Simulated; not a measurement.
## Mg started on a Li site and a Cl vacancy, 4.39 Å apart on the ideal sites in rocksalt LiCl, 63 atoms, charge 0

All numbers come from an electronic-structure code (PAW, plane waves, no spin–orbit coupling) at the single k point (¼, ¼, ¼) without its symmetry partners. The atoms were relaxed with PBEsol in a fixed cell; other functionals are single points on those atoms unless said otherwise. The valence top and gap of the host come from its small cell on a dense mesh, with the band extrema sought between the mesh points, lined up by the mean potential, PBEsol gap 6.34 eV, HSE06 gap 7.95 eV, r²SCAN gap 7.46 eV.

Relaxed structure:

```
Cl Li Mg
1.0
    10.13271    0.00000    0.00000
     0.00000   10.13271    0.00000
     0.00000    0.00000   10.13271
Cl Li Mg
31 31 1
Direct
  0.25069 0.99764 0.99816
  0.25188 0.99923 0.50171
  0.25192 0.50133 0.99970
  0.25527 0.50130 0.50179
  0.74914 0.99906 0.99943
  0.74824 0.99932 0.50077
  0.74825 0.50039 0.99971
  0.74523 0.50057 0.50089
  0.99812 0.25030 0.99815
  0.99969 0.25145 0.50171
  0.99949 0.74869 0.99948
  0.99975 0.74782 0.50072
  0.50174 0.25146 0.99964
  0.50177 0.25486 0.50181
  0.50082 0.74784 0.99969
  0.50097 0.74477 0.50090
  0.99821 0.99770 0.25064
  0.99946 0.99902 0.74914
  0.99968 0.50128 0.25188
  0.99975 0.50038 0.74821
  0.50171 0.99923 0.25185
  0.50077 0.99931 0.74820
  0.50180 0.50134 0.25520
  0.50096 0.50056 0.74520
  0.25131 0.25092 0.75084
  0.25141 0.75007 0.25136
  0.25118 0.74862 0.74903
  0.75063 0.25095 0.25134
  0.74906 0.25078 0.74902
  0.74907 0.74867 0.25113
  0.74928 0.74885 0.74923
  0.00135 0.00093 0.00131
  0.00211 0.00171 0.49862
  0.00220 0.49819 0.00212
  0.00257 0.49771 0.49806
  0.49864 0.00170 0.00213
  0.49814 0.00214 0.49806
  0.49815 0.49772 0.00263
  0.24757 0.24713 0.02903
  0.24398 0.24355 0.46208
  0.24879 0.75061 0.00537
  0.24449 0.75598 0.49525
  0.75102 0.24838 0.00535
  0.75633 0.24407 0.49524
  0.75147 0.75102 0.00211
  0.75612 0.75570 0.49817
  0.24748 0.02904 0.24739
  0.24877 0.00495 0.75099
  0.24399 0.46188 0.24399
  0.24447 0.49483 0.75635
  0.75106 0.00497 0.24874
  0.75142 0.00174 0.75142
  0.75636 0.49486 0.24442
  0.75614 0.49777 0.75608
  0.02921 0.24710 0.24744
  0.00533 0.24833 0.75101
  0.00545 0.75062 0.24875
  0.00216 0.75099 0.75140
  0.46228 0.24353 0.24388
  0.49522 0.24403 0.75628
  0.49526 0.75593 0.24440
  0.49821 0.75571 0.75605
  0.49922 0.49881 0.49917
```

Chemical potentials μ are those of reference phases of the elements at zero temperature by the same functional (the usual solids, diamond for C, grey Sn, and the molecules H2, N2, O2, F2, Cl2, Br2 and S8).

```
functional  E(defect) − E(host) − Σ nμ + q·E_VBM (eV)  monopole (eV)  alignment (eV)  formation energy at E_F = VBM (eV)  moment (μB)              wall time, shared host
    PBEsol                                       6.65           0.00            0.00                                6.65  0 (no spin)  5.2 s on NVIDIA GB300 (relaxation)
```

(1) Estimate the formation energy and moment that HSE06 gives on these atoms.

HSE06 one-electron levels near the gap (the ten most localised at most), from the host's valence top:

| level (eV) | spin | filling | atoms sharing it | element of the atom with most weight |
| --- | --- | --- | --- | --- |
| 5.04 | both | 2.00 | 8.6 | Li |
| 7.88 | both | 0.00 | 13.3 | Mg |

r²SCAN one-electron levels near the gap (the ten most localised at most), from the host's valence top:

| level (eV) | spin | filling | atoms sharing it | element of the atom with most weight |
| --- | --- | --- | --- | --- |
| 4.81 | both | 2.00 | 8.6 | Li |
| 7.30 | both | 0.00 | 10.7 | Mg |
| 7.67 | both | 0.00 | 32.5 | spread |

All elements are taken at their own reference at once; growth conditions shift these energies, within the limits that competing phases set.

One k point and a cell of this size can leave errors of several tenths of an eV in such numbers.

## Answers

(1) 6.86 eV at E_F = VBM, moment 0 (no spin). r²SCAN gives 7.25 eV.
